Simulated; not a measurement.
Theory: DFT PBE, scalar-relativistic, plane waves, PAW. All cells share a 420 eV cutoff and Γ-centred k meshes spaced at most about 0.3 Å⁻¹ (about 0.25 or finer for metals, 2π included). No spin polarisation.

Temperature and zero-point effects are left out.

Question: Which of these relaxed structures of AlIn3Sb2 is the lowest in energy?
A.

```
Al In Sb
1.0
     5.73159    0.00000    0.00000
     0.00000    5.73159    0.00000
     0.00000    0.00000    6.05507
Al In Sb
1 3 2
Direct
  0.50000 0.50000 0.00000
  0.50000 0.00000 0.50000
  0.00000 0.50000 0.50000
  0.50000 0.50000 0.50000
  0.50000 0.00000 0.00000
  0.00000 0.50000 0.00000
```

B.

```
Al In Sb
1.0
     5.35771    0.00000    0.00000
    -2.67885    4.63991    0.00000
     0.00000    0.00000    6.45846
Al In Sb
1 3 2
Direct
  0.00000 0.00000 0.00000
  0.00000 0.00000 0.50000
  0.33333 0.66667 0.00000
  0.33333 0.66667 0.50000
  0.66667 0.33333 0.23342
  0.66667 0.33333 0.76658
```

C.

```
Al In Sb
1.0
     5.29427    3.05665    2.78420
    -5.29427    3.05665    2.78420
     0.00000   -6.11330    2.78420
Al In Sb
1 3 2
Direct
  0.50000 0.50000 0.50000
  0.00000 0.50000 0.00000
  0.00000 0.00000 0.50000
  0.50000 0.00000 0.00000
  0.80642 0.80642 0.80642
  0.19358 0.19358 0.19358
```

Answer: B. The next of these, A, lies 182 meV/atom higher. Forms: B P-6m2; A P4/mmm; C R-3m. Counting Sb atoms around Al and In (those within 1.25 times the shortest such distance or 1.15 times the sum of covalent radii; the shortest distance is added where it exceeds 1.18 times the sum of covalent radii; a slash parts the counts of unlike sites): B has Al 6 from 3.4 Å, In 6 from 3.4 Å/6 from 3.5 Å; A has Al 4, In 2/8 from 4.2 Å; C has Al 2, In 2. B holds Sb–Sb pairs (shortest 3.02 Å) (bonds between like non-metal atoms; other contacts aren't counted). All come from invented guesses. Even the lowest of the cells shown lies +0.17 eV/atom against the elements.

These runs have no spin–orbit coupling, which can matter for Sb. Cells relaxed within their symmetry can be saddle points. Some types were kept out of the candidates beforehand, so the set may lack a known form.
